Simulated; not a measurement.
Input and command of a calculation (plane waves; scalar-relativistic PAW potentials unless the input names others):

```yaml
crystal:
  lattice:
    - [3.9411158822, 0.0, 0.0]
    - [0.0, 3.9411158822, 0.0]
    - [0.0, 0.0, 14.3234394641]
  atoms:
    - { symbol: Be, position: [0.0, 0.0, 0.0] }
    - { symbol: Be, position: [0.5, 0.5, 0.5] }
    - { symbol: I, position: [0.0, 0.5, 0.1015964721] }
    - { symbol: I, position: [0.0, 0.5, 0.6015964721] }
    - { symbol: I, position: [0.5, 0.0, 0.3984035279] }
    - { symbol: I, position: [0.5, 0.0, 0.8984035279] }
basis:
  ecutwfc: 420
kpoints:
  mp_grid: { grid: [6, 6, 2] }
hamiltonian:
  xc: pbe
scf:
  occupations: { method: gaussian, width: 0.02 }
  mixing: { algorithm: broyden, beta: 0.95, ndim: 1, preconditioner: none }
  max_iter: 100
output:
  forces: true
  eigenvalues: true
  stress: true
```

```bash
dft run input.yaml --threads 1 --pin off --max-ram 2560MiB --backend cpu --events-out ev --progress --plain --runs-dir out
```

Abridged log:
```
Pseudopotentials: kind: paw
Pseudopotential: Be, paw, valence charge 2, recommended cutoff 420 eV (normal)
Pseudopotential: I, paw, valence charge 17, recommended cutoff 420 eV (normal)
Functional definition: PBE
Crystal: 6 atoms, lattice volume = 222.477 Å³
Basis set: ecut = 420 eV, 4383 PW (Γ), exchange–correlation on 54×54×192 points (8 copies of the dense FFT grid, shifted against one another)
Bands: 44, of which v1, the nominal top of the filled ones, is band 36 counted from 1 (35 counted from 0)
Symmetry: 16 space group operations
Space group: P42/nmc (ITA 137), of the structure as read, at distance tolerance 6.1e-5 Å
k-points: 20 of 72
Initial density: superposition of atomic densities (neutral atoms: chi_scale 0, normalization atom), corrected by the library's trained network
Initial wavefunctions: pseudopotential atomic-orbital guess
Functional: x = pbe(κ = 0.804, μ = 0.21951497), c = pbe(β = 0.06672455)
SCF iter   1: F=—  HF=-30240.362928 eV  |F-HF|=—  |Δ(HF+E_count)|=         —  Δρ=7.88e-4  dr2=3.52e-3  ethr=1.77e-3  ⟨swp⟩=11.9  Hψ=4594  notcnv=0
SCF iter   2: F=—  HF=-30240.367749 eV  |F-HF|=—  |Δ(HF+E_count)|=   4.82e-3  Δρ=1.07e-3  dr2=1.36e-2  ethr=4.89e-6  ⟨swp⟩=3.1  Hψ=2102  notcnv=0  defer=53  κ⁻¹=1.0e0(r=1)
SCF iter   3: F=—  HF=-30240.364204 eV  |F-HF|=—  |Δ(HF+E_count)|=   3.55e-3  Δρ=1.98e-4  dr2=9.18e-5  ethr=4.89e-6  ⟨swp⟩=3.0  Hψ=1924  notcnv=0  defer=53  κ⁻¹=1.0e0(r=1)
SCF iter   4: F=—  HF=-30240.364279 eV  |F-HF|=—  |Δ(HF+E_count)|=   7.49e-5  Δρ=9.69e-5  dr2=2.80e-5  ethr=1.28e-7  ⟨swp⟩=2.0  Hψ=1547  notcnv=0  defer=33  κ⁻¹=1.0e0(r=1)
automatic band count: iteration 4 solves 43 bands in place of 44: the levels show a gap, and the empty bands left out lie too high to hold charge; the band table lists the bands solved (type scf.n_extra_bands for more)
SCF iter   5: F=—  HF=-30240.364267 eV  |F-HF|=—  |Δ(HF+E_count)|=   1.13e-5  Δρ=2.29e-5  dr2=2.61e-6  ethr=3.88e-8  ⟨swp⟩=2.0  Hψ=1536  notcnv=0  defer=33  κ⁻¹=1.0e0(r=1)
SCF iter   6: F=—  HF=-30240.364269 eV  |F-HF|=—  |Δ(HF+E_count)|=   1.48e-6  Δρ=3.52e-5  dr2=8.83e-6  ethr=3.62e-9  ⟨swp⟩=3.0  Hψ=1761  notcnv=0  defer=33  κ⁻¹=1.0e0(r=1)
SCF iter   7: F=—  HF=-30240.364267 eV  |F-HF|=—  |Δ(HF+E_count)|=   2.20e-6  Δρ=9.27e-6  dr2=4.48e-7  ethr=3.62e-9  ⟨swp⟩=3.0  Hψ=1632  notcnv=0  defer=33  κ⁻¹=1.0e0(r=1)
SCF iter   8: F=—  HF=-30240.364267 eV  |F-HF|=—  |Δ(HF+E_count)|=   5.67e-8  Δρ=8.26e-6  dr2=2.51e-7  ethr=6.22e-10  ⟨swp⟩=2.2  Hψ=1552  notcnv=0  defer=33  κ⁻¹=1.0e0(r=1)
SCF iter   9: F=—  HF=-30240.364266 eV  |F-HF|=—  |Δ(HF+E_count)|=   5.91e-8  Δρ=5.09e-6  dr2=2.04e-7  ethr=3.49e-10  ⟨swp⟩=2.0  Hψ=1547  notcnv=0  defer=33  κ⁻¹=1.0e0(r=1)
SCF iter  10: F=—  HF=-30240.364267 eV  |F-HF|=—  |Δ(HF+E_count)|=   2.55e-8  Δρ=5.68e-6  dr2=2.88e-7  ethr=2.84e-10  ⟨swp⟩=3.0  Hψ=1596  notcnv=0  defer=33  κ⁻¹=1.0e0(r=1)
SCF iter  11: F=-30240.364266 eV  HF=-30240.364266 eV  |F-HF|=1.54e-8  |Δ(HF+E_count)|=   7.36e-8  Δρ=2.18e-6  dr2=1.67e-8  ethr=1.39e-10  ⟨swp⟩=9.3  Hψ=3783  notcnv=0
SCF 1 converged in 11 iterations: F = -30240.364266 eV  dr2 = 1.67e-8
SCF converged after 11 iterations
Stability not checked: this state was not tested for a lower state beside it, because the mixer in use, unlike msr1, does not test its closes by its own steps (another_mixer; see scf.mixing.algorithm and scf.lower_state_search)
Free energy (F): -30240.364266 eV
Harris-Foulkes:  -30240.364266 eV  (|F-HF|=1.54e-8)
Internal energy: -30240.364266 eV  (E = F + TS)
E sigma→0 (E₀):  -30240.364266 eV
Fermi energy:    4.964445 eV
--- Forces (eV/Å), atoms counted from 1 ---
  atom   1  Be     0.00000000     0.00000000     0.00000000
  atom   2  Be     0.00000000     0.00000000     0.00000000
  atom   3  I      0.00000000     0.00000000     0.00323779
  atom   4  I      0.00000000     0.00000000     0.00323779
  atom   5  I      0.00000000     0.00000000    -0.00323779
  atom   6  I      0.00000000     0.00000000    -0.00323779
--- Stress (GPa, compression-positive) ---
        0.008725       0.000000       0.000000
        0.000000       0.008725       0.000000
        0.000000       0.000000       0.016294
  P = ⅓ Tr σ = 0.0112 GPa (0.112 kbar)
```

One setting here is unusual or wrong in general: mixing far too strong (scf.mixing: not typed → {"algorithm": "broyden", "beta": 0.95, "ndim": 1, "preconditioner": "none"}). For this cell it did little harm to the result: the run converged in 11 SCF iterations with an energy at zero smearing within 0.01 meV/atom of the reference's, pressure 0.01 GPa, largest force 0.003 eV/Å, gap on the mesh 3.14 eV. A reference run on usual settings, whose relaxation ended at this geometry, converged, and the end of its own relaxation has pressure 0.01 GPa, largest force 0.003 eV/Å, gap on the mesh 3.14 eV.

Time: 13 s on 1 thread of Intel(R) Xeon(R) Platinum 8375C CPU @ 2.90GHz (Ice Lake), on a shared host, peak memory 0.51 GiB.